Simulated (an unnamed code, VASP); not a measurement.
**TiSe: VASP beside the unnamed code**

```
CELL_PARAMETERS angstrom
3.20360 0.00000 0.00000
0.00000 3.20360 0.00000
0.00000 0.00000 3.20360
ATOMIC_POSITIONS crystal
Ti 0.00000 0.00000 0.00000
Se 0.50000 0.50000 0.50000
```

Alike in both runs: functional PBE; k mesh 18 × 18 × 18; occupations gaussian, width 0.1 eV; no spin polarisation.

The unnamed code relaxed the structure, and its values are those at the end. VASP's run is a single point on that final structure, the one shown.

|  | VASP | unnamed code |
| --- | --- | --- |
| version | VASP 6.6.1 | unnamed code |
| potentials or method | VASP PAW PBE potentials, release 64 (Ti_sv, Se) | scalar-relativistic, plane waves, PAW |
| plane-wave cutoff (eV) | 520 | 420 |
| valence electrons in the cell | 18 | 28 |

|  | VASP | unnamed code | unnamed code less VASP |
| --- | --- | --- | --- |
| gap on the k mesh at the Fermi level (eV) | none | none | - |
| pressure (GPa) | 0.1 | 0.0 | -0.15 |

A gap of «none» marks a metal or a gap that the smearing closes. The two sets of potentials don't hold the same shells in valence.

How long it took:

- unnamed code: 30 s of wall time on 1 thread of an Arm Neoverse V1, started by `dft run input.yaml --threads 1 --pin off --max-ram 2048MiB --backend cpu --events-out ev --progress --plain --runs-dir out`.

Each time is that of a single run on a shared host, so it is rough. The unnamed code's time covers its whole relaxation, of 4 steps. The unnamed code was a development build. These times show the scale of the cost.
